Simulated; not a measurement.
These are results of DFT PBE, scalar-relativistic, plane waves, PAW, not measurements. All cells share a 420 eV cutoff and Γ-centred k meshes spaced at most about 0.3 Å⁻¹ (about 0.25 or finer for metals, 2π included). Spin is collinear in cells that carry moments; the others ran without spin or lost their moments.

Each guess is relaxed in cell and atoms at zero pressure, on a coarse mesh first where it starts far from rest and then on a converged one. The steps can't lower the symmetry of the start, but it can rise. Energies are static (0 K, no zero-point motion).

Two unrelaxed guesses for GeMo₂:

A.

```yaml
crystal:
  lattice:
    - [0.00000, 3.00459, 3.00459]
    - [3.00459, 0.00000, 3.00459]
    - [3.00459, 3.00459, 0.00000]
  atoms:
    - { symbol: Ge, position: [0.00000, 0.00000, 0.00000] }
    - { symbol: Mo, position: [0.25000, 0.25000, 0.25000] }
    - { symbol: Mo, position: [0.75000, 0.75000, 0.75000] }
```

B.

```yaml
crystal:
  lattice:
    - [-3.41483, 3.41483, 2.99286]
    - [3.41483, -3.41483, 2.99286]
    - [3.41483, 3.41483, -2.99286]
  atoms:
    - { symbol: Ge, position: [0.25000, 0.25000, 0.00000] }
    - { symbol: Ge, position: [0.75000, 0.75000, 0.00000] }
    - { symbol: Mo, position: [0.67280, 0.17280, 0.84560] }
    - { symbol: Mo, position: [0.17280, 0.32720, 0.50000] }
    - { symbol: Mo, position: [0.32720, 0.82720, 0.15440] }
    - { symbol: Mo, position: [0.82720, 0.67280, 0.50000] }
```

Task: Where do they end, and which end is lower?

Result: B ends lower, by 0.57 eV/atom. A: Fm-3m at 18.1 Å³/atom → Fm-3m (fluorite type) at 17.5 Å³/atom; B: I4/mcm at 23.3 Å³/atom → I4/mcm at 15.5 Å³/atom. Counting Ge atoms around Mo (those within 1.25 times the shortest such distance or 1.15 times the sum of covalent radii, 1.27 where that leaves under three), the end of A and the end of B both have Mo 4. The end of B holds Ge–Ge chains (shortest 2.54 Å); in the end of A the shortest Ge–Ge distance is 4.21 Å. End of A. Conventional cell: a = 5.948 Å. Around Ge lie 8 Mo at 2.58 Å; Mo has 4 Ge at 2.58 Å and 6 Mo at 2.97 Å. End of B. Conventional cell: a = 6.061 Å, c = 5.076 Å. Ge has 2 Ge at 2.54 Å and 8 Mo at 2.64 Å; Mo is surrounded by 1 Mo at 2.54 Å, 4 Ge at 2.64 Å, 6 Mo at 3.08–3.11 Å and 4 Mo at 3.27 Å.

Ends held by symmetry can be saddle points. Even the lowest of the cells shown lies +0.04 eV/atom against the elements. Another magnetic order may lie lower. Some types were kept out of the candidates beforehand, so the set may lack a known form.
